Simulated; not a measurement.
Computed with an electronic-structure code, DFT PBE, scalar-relativistic, plane waves, PAW. Settings: cutoff 420 eV, Γ-centred meshes spaced at most about 0.3 Å⁻¹, and about 0.25 Å⁻¹ or finer for metals (2π included), Gaussian smearing. No spin polarisation.

These are static total energies at zero pressure.

Two relaxed structures of CsYb₃Ta₂W:

A.

Space group P4/mmm (No. 123). a = 5.001 Å, b = 5.001 Å, c = 11.142 Å, α = 90.00°, β = 90.00°, γ = 90.00°
```tsv
atom	site	symmetry	x	y	z
Cs	1a	4/mmm	0.0000	0.0000	0.0000
Yb	2g	4mm	0.0000	0.0000	0.3309
Yb	1c	4/mmm	0.5000	0.5000	0.0000
Ta	2e	mmm.	0.0000	0.5000	0.5000
W	1d	4/mmm	0.5000	0.5000	0.5000
```

B.

Space group P-6m2 (No. 187). a = 5.106 Å, b = 5.106 Å, c = 8.716 Å, α = 90.00°, β = 90.00°, γ = 120.00°
| atom | site | symmetry | x | y | z |
| --- | --- | --- | --- | --- | --- |
| Cs | 1b | -6m2 | 0.0000 | 0.0000 | 0.5000 |
| Yb | 2h | 3m. | 0.3333 | 0.6667 | 0.8199 |
| Yb | 1f | -6m2 | 0.6667 | 0.3333 | 0.5000 |
| Ta | 1a | -6m2 | 0.0000 | 0.0000 | 0.0000 |
| Ta | 1e | -6m2 | 0.6667 | 0.3333 | 0.0000 |
| W | 1d | -6m2 | 0.3333 | 0.6667 | 0.5000 |

Task: Which would you expect to be lower, and how large is the difference?

Result: A is lower, by 172 meV/atom. A has space group P4/mmm (No. 123), 39.8 Å³/atom and no gap on its mesh; B has space group P-6m2 (No. 187), 28.1 Å³/atom and no gap. Counting all near atoms (those within 1.25 times the shortest distance at each site; a plus sign parts nearer from farther groups; a slash parts the counts of unlike sites), A has Cs 6, Yb 4/4+2, Ta 2, W 4 and B has Cs 6, Yb 6/1+7, Ta 3+6, W 8. The lower one is the more open, so pressure narrows the difference. Even the lower one lies +1.28 eV/atom against the reference forms of the elements (uncorrected), so neither is stable at this level. In A, Cs has 6 Yb at 3.54–3.69 Å and 4 Cs at 5.00 Å; around Yb on a site of symmetry 4mm lie 4 Ta at 3.13 Å, 1 Cs at 3.69 Å, 1 Yb at 3.77 Å and 4 W at 4.01 Å; around Ta lie 2 W at 2.50 Å, 4 Yb at 3.13 Å and 4 Ta at 3.54 Å; W is surrounded by 4 Ta at 2.50 Å and 8 Yb at 4.01 Å; 1 more site not described. In B, Cs has 3 W at 2.95 Å, 3 Yb at 2.95 Å, 6 Yb at 4.06 Å, 2 Ta at 4.36 Å and 6 Cs at 5.11 Å; Yb on a site of symmetry 3m is surrounded by 1 W at 2.79 Å, 1 Yb at 3.14 Å, 6 Ta at 3.34 Å, 3 Yb at 4.06 Å and 3 Cs at 4.06 Å; around Ta on its first site lie 3 Ta at 2.95 Å, 6 Yb at 3.34 Å and 2 Cs at 4.36 Å; around W lie 5 Yb at 2.79–2.95 Å and 3 Cs at 2.95 Å; 2 more sites not described. Both come from invented guesses.

These runs have no spin–orbit coupling, which can matter for Ta and W. The 4f shell of Yb is treated without a Hubbard U. Cells relaxed within their symmetry can be saddle points.
